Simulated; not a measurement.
Below is a relaxed structure of SrYCuC6N6. The cell was found from a structure generator's guess, not taken from experiment.

Method: DFT PBE, scalar-relativistic, plane waves, PAW. Cutoff 420 eV, Γ-centred mesh, Gaussian smearing, collinear spin.

```
CELL_PARAMETERS angstrom
0.00000 5.68908 5.68908
5.68908 0.00000 5.68908
5.68908 5.68908 0.00000
ATOMIC_POSITIONS crystal
Sr 0.75000 0.75000 0.75000
Y 0.50000 0.50000 0.50000
Cu 0.00000 0.00000 0.00000
C 0.80845 0.19155 0.19155
C 0.80845 0.80845 0.19155
C 0.19155 0.80845 0.19155
C 0.19155 0.80845 0.80845
C 0.19155 0.19155 0.80845
C 0.80845 0.19155 0.80845
N 0.70492 0.29508 0.29508
N 0.70492 0.70492 0.29508
N 0.29508 0.70492 0.29508
N 0.29508 0.70492 0.70492
N 0.29508 0.29508 0.70492
N 0.70492 0.29508 0.70492
```

Energies over the elements count from the elements' standard structures at the same level (N₂ as a molecule), with no fitted energy shifts.

(1) Find its symmetry and describe it.

(2) How far does it lie from the elements in energy?

(3) Is it a metal?

(4) Which magnetic moments does it keep?

(5) From what recipe could a structure generator have reached it?

Answers

(1) F-43m (No. 216). Conventional cell: a = 11.378 Å. Sr has 12 N at 4.06 Å and 12 C at 4.08 Å (long against covalent radii, as for large ions); Y has 6 N at 2.33 Å; Cu has 6 C at 2.18 Å; C is surrounded by 1 N at 1.18 Å, 1 Cu at 2.18 Å, 4 C at 3.08 Å, 1 Y at 3.51 Å, 4 N at 4.00 Å, 2 Sr at 4.08 Å and 4 N at 4.21 Å; N is surrounded by 1 C at 1.18 Å, 1 Y at 2.33 Å, 4 N at 3.30 Å, 1 Cu at 3.36 Å, 4 C at 4.00 Å, 2 Sr at 4.06 Å and 4 C at 4.21 Å.

(2) +0.18 eV/atom. A positive value: parting into the elements would lower its energy.

(3) Yes, bands cross the Fermi level on the 6×6×6 mesh.

(4) 0.01 μB per atom net, the space between the atoms included; by site: Cu 0.2 μB.

(5) One such recipe: cyanide-bridged rock-salt net of two metals, 1 guest cations a cell (F-43m, No. 216). Other recipes can lead to the same cell.

The last run used collinear spin, a 6×6×6 mesh for its 15-atom cell and Gaussian smearing of 0.10 eV. In such compounds of Cu a zero gap at this level may well be an artefact, since no Hubbard U is applied. The reference form of C is held partly by dispersion forces, which this level lacks. The magnetic state reached may not be the lowest. A structure relaxed within its symmetry needn't be a true minimum.

Wall-clock times with 15 atoms in the input, where recorded: PBE single point, 17 s; PBE cell relaxation (2 runs), 2.1 to 2.3 min each. They ran on one thread of AMD EPYC 9R45 (Zen 5). Launch command: `dft run input.yaml --threads 1 --pin off --max-ram 2560MiB --backend cpu --events-out ev --progress --plain --runs-dir out`. This isn't a like-for-like benchmark. The hosts were shared, and the program was a development build.
